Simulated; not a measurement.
The calculation used an electronic-structure code, DFT PBE, scalar-relativistic, plane waves, PAW. Settings: cutoff 420 eV, Γ-centred meshes spaced at most about 0.3 Å⁻¹ (2π included), Gaussian smearing. Spin is collinear.

All energies are static (0 K, no zero-point motion).

Compare these two cells of GaAgC6N6, each relaxed at this level.

1. (parallel moments up to 0.7 μB)

```yaml
crystal:
  lattice:
    - [0.00000, 5.41692, 5.41692]
    - [5.41692, 0.00000, 5.41692]
    - [5.41692, 5.41692, 0.00000]
  atoms:
    - { symbol: Ga, position: [0.50000, 0.50000, 0.50000] }
    - { symbol: Ag, position: [0.00000, 0.00000, 0.00000] }
    - { symbol: C, position: [0.79539, 0.20461, 0.20461] }
    - { symbol: C, position: [0.20461, 0.79539, 0.20461] }
    - { symbol: C, position: [0.20461, 0.20461, 0.79539] }
    - { symbol: C, position: [0.20461, 0.79539, 0.79539] }
    - { symbol: C, position: [0.79539, 0.20461, 0.79539] }
    - { symbol: C, position: [0.79539, 0.79539, 0.20461] }
    - { symbol: N, position: [0.68809, 0.31191, 0.31191] }
    - { symbol: N, position: [0.31191, 0.68809, 0.31191] }
    - { symbol: N, position: [0.31191, 0.31191, 0.68809] }
    - { symbol: N, position: [0.31191, 0.68809, 0.68809] }
    - { symbol: N, position: [0.68809, 0.31191, 0.68809] }
    - { symbol: N, position: [0.68809, 0.68809, 0.31191] }
```

2. (parallel moments up to 0.8 μB)

```yaml
crystal:
  lattice:
    - [0.00000, 5.47472, 5.47472]
    - [5.47472, 0.00000, 5.47472]
    - [5.47472, 5.47472, 0.00000]
  atoms:
    - { symbol: Ga, position: [0.00000, 0.00000, 0.00000] }
    - { symbol: Ag, position: [0.50000, 0.50000, 0.50000] }
    - { symbol: C, position: [0.80505, 0.19495, 0.19495] }
    - { symbol: C, position: [0.19495, 0.80505, 0.19495] }
    - { symbol: C, position: [0.19495, 0.19495, 0.80505] }
    - { symbol: C, position: [0.19495, 0.80505, 0.80505] }
    - { symbol: C, position: [0.80505, 0.19495, 0.80505] }
    - { symbol: C, position: [0.80505, 0.80505, 0.19495] }
    - { symbol: N, position: [0.69879, 0.30121, 0.30121] }
    - { symbol: N, position: [0.30121, 0.69879, 0.30121] }
    - { symbol: N, position: [0.30121, 0.30121, 0.69879] }
    - { symbol: N, position: [0.30121, 0.69879, 0.69879] }
    - { symbol: N, position: [0.69879, 0.30121, 0.69879] }
    - { symbol: N, position: [0.69879, 0.69879, 0.30121] }
```

Problem. Which arrangement of the elements on these sites is preferred, and by what margin?

Solution. Cell 1 is lower, by 112 meV/atom. The two share one framework of sites and differ in which element sits where. Cell 1 has space group Fm-3m (No. 225), 22.7 Å³/atom and a gap of 0.44 eV on its mesh; cell 2 has space group Fm-3m (No. 225), 23.4 Å³/atom and a gap of 0.15 eV. The shortest distance is 1.16 Å (C–N) in cell 1 and 1.16 Å (C–N) in cell 2. The denser one is the lower, and pressure would at first widen the difference. Even the lower one lies +0.67 eV/atom against the reference forms of the elements (uncorrected), so neither is stable at this level. In cell 1, around Ga lie 6 N at 2.04 Å; Ag has 6 C at 2.22 Å; C is surrounded by 1 N at 1.16 Å and 1 Ag at 2.22 Å; N has 1 C at 1.16 Å and 1 Ga at 2.04 Å. In cell 2, Ga has 6 C at 2.13 Å; around Ag lie 6 N at 2.18 Å; around C lie 1 N at 1.16 Å and 1 Ga at 2.13 Å; around N lie 1 C at 1.16 Å and 1 Ag at 2.18 Å. Both come from invented guesses.

Kohn–Sham gaps at this level usually fall short of measured ones. The magnetic state reached may not be the lowest. Cells relaxed within their symmetry can be saddle points.
